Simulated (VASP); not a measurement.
Write the native input for VASP 6.6.1 that does the following.

- Task: relaxation of cell and atoms
- Functional: PBE
- Potentials or basis: VASP PAW PBE potentials, release 64 (Cd, O)
- Cutoff: 520 eV
- k mesh: 6 × 6 × 6
- Occupations: gaussian, width 0.1 eV
- Spin: no spin polarisation
- Target pressure: 75 GPa
- Further INCAR settings: ALGO = Normal; EDIFF = 1e-07; IBRION = 2; EDIFFG = -0.002; NSW = 80; ISIF = 3
- Target pressure: 75 GPa

The structure of CdO lies in POSCAR:

```
CdO                                     
1.0
    2.6719779498     -0.0000000000      0.0000000000
   -0.0000000000      2.6719779498     -0.0000000000
   -0.0000000000     -0.0000000000      2.6719779498
  Cd              O             
     1     1
Direct
     0.0000000000000000    0.0000000000000000    0.0000000000000000
     0.5000000000000000    0.5000000000000000    0.5000000000000000
```

The cell was built by a generator and needn't be a form met in nature.

One way to write it, as run:

INCAR

```
  ALGO = Normal
  EDIFF = 1E-7
  EDIFFG = -0.002
  ENCUT = 520
  GGA = PE
  IBRION = 2
  ISIF = 3
  ISMEAR = 0
  LASPH = T
  LCHARG = F
  LREAL = F
  LWAVE = F
  NELM = 100
  NSW = 80
  PREC = Accurate
  PSTRESS = 750.0
  SIGMA = 0.1
```

KPOINTS

```
k-points
0
Gamma
  6 6 6
```

Potentials or basis: VASP PAW PBE potentials, release 64 (Cd, O).

Launch:

```bash
$ cat potpaw_PBE.64/Cd/POTCAR potpaw_PBE.64/O/POTCAR > POTCAR
$ mpirun -np 1 vasp_std > vasp.out
```

It gave:

| Quantity | Value |
| --- | --- |
| Relaxed volume | 9.54 Å³/atom |
| Relaxed cell | a = 2.673 Å, b = 2.673 Å, c = 2.673 Å, α = 90.00°, β = 90.00°, γ = 90.00° |
| Space group after relaxing (to 0.05 Å) | Pm-3m (No. 221) |
| Energy change on relaxing (the enthalpy is what falls) | -2.9 meV/atom |
| Ionic steps | 3 |
| Pressure after relaxing | 75.0 GPa |
| Band gap on the k mesh | none (metal or under the smearing width) |

Caveat: the k mesh is coarse (spacing up to 0.39 Å⁻¹), so the values aren't converged; the cell is relaxed towards a set pressure, so the enthalpy falls and the energy may rise.

Wall time 11 s on 1 thread of Intel(R) Xeon(R) Platinum 8488C (Sapphire Rapids) (shared host), peak memory 0.12 GiB.
